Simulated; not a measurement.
Mg5Te3 polymorphs, one row open

Computed with an electronic-structure code, DFT PBE, scalar-relativistic, plane waves, PAW. All cells share a 420 eV cutoff and Γ-centred k meshes spaced about 0.3 Å⁻¹ or finer (0.25 for metals, 2π included). No spin polarisation.

Temperature and zero-point effects are left out. Rows are sorted by volume; energies count from the lowest form computed. Coordination counts Te atoms around Mg (those within 1.25 times the shortest such distance or 1.15 times the sum of covalent radii, 1.27 where that leaves under three; a plus sign parts nearer from farther groups; the shortest distance is added where it exceeds 1.18 times the sum of covalent radii; a slash parts the counts of unlike sites).

| row | form | source | atoms | coordination | V (Å³/atom) | gap on mesh (eV) | ΔE (meV/atom) |
| --- | --- | --- | --- | --- | --- | --- | --- |
| 1 | P4/mmm | invented | 8 | Mg 5/8 from 3.3 Å | 24.9 | 0 | 99 |
| 2 | Pmmm | invented | 8 | Mg 4/6 | 25.3 | 0 | 14 |
| 3 | P4/mmm | invented | 8 | Mg 2/4/4+4 | 25.4 | 0 | 48 |
| 4 | P-62m | invented | 8 | Mg 4+2/6 | 25.6 | 0 | 69 |
| 5 | Pm-3m | invented | 8 | Mg 4/6/12 from 4.3 Å | 27.3 | 0 | ? |
| 6 | R3m | invented | 8 | Mg 3 | 30.4 | 0 | 0 |

The cell of row 5:

```cif
data_structure
_symmetry_space_group_name_H-M 'P 1'
_symmetry_Int_Tables_number 1
_cell_length_a 6.0225
_cell_length_b 6.0225
_cell_length_c 6.0225
_cell_angle_alpha 90.000
_cell_angle_beta 90.000
_cell_angle_gamma 90.000
_cell_volume 218.44
loop_
_atom_site_label
_atom_site_type_symbol
_atom_site_fract_x
_atom_site_fract_y
_atom_site_fract_z
_atom_site_occupancy
Mg1 Mg 0.00000 0.50000 0.50000 1
Mg2 Mg 0.50000 0.00000 0.50000 1
Mg3 Mg 0.50000 0.50000 0.00000 1
Mg4 Mg 0.00000 0.00000 0.00000 1
Mg5 Mg 0.50000 0.50000 0.50000 1
Te1 Te 0.50000 0.00000 0.00000 1
Te2 Te 0.00000 0.50000 0.00000 1
Te3 Te 0.00000 0.00000 0.50000 1
```

Problem. How far above the lowest form does the open row lie?

Solution. 16 meV/atom, which puts it level, within the accuracy, with row 2 and below row 3. Counting Te atoms around Mg, row 5 has Mg 4/6/12 from 4.3 Å and the lowest form (row 6) has Mg 3.

An observed structure of this formula, if there is one, may be missing.

For metals, differences of a few meV/atom aren't resolved. Spin–orbit coupling, which can matter for Te, is left out. Cells relaxed within their symmetry can be saddle points. Some candidate types were left out of the draw beforehand, so a known form may be missing.

The open row is rocksalt MgTe with a quarter of the Te sites taken over by Mg. The substituted atom sits in an octahedron of Mg, at contacts shorter than those in elemental magnesium, and its 12 Te neighbours at 4.3 Å are not bonds. The other Mg atoms keep four or six Te neighbours at ordinary bonding distances, which probably explains why the cell costs only 16 meV/atom despite the odd site.

The zero gaps follow from the electron count: five Mg supply more electrons than three Te need to fill their 5p shells, and the surplus enters Mg-derived s and p states, probably concentrated around the Mg-only octahedron in row 5. Neither density nor Te coordination alone orders the energies. The most open form is lowest and the densest highest, but row 2 is compact and still low-lying.

The ranking doesn't show that Mg5Te3 would form at all: separation into MgTe and metallic Mg, the natural competitor for so Mg-rich a telluride, isn't tested.

Timing: 13 of the runs behind this (1 unconverged or failed) lasted 12 s to 10 min of wall time each (median 2.3 min), on 1 to 3 threads of Intel Xeon Platinum 8259CL (Skylake/Cascade Lake). Of these: PBE cell relaxation (11 runs, 8 atoms), 12 s to 6.5 min each on one thread; PBE phonon run, 10 min on 3 threads. Launch command of the longest: `dft run input.yaml --threads 3 --pin off --max-ram 7680MiB --backend cpu --events-out ev --progress --plain --runs-dir out`. Each time covers all that its run computed. The hosts were shared, and the program was a development build.
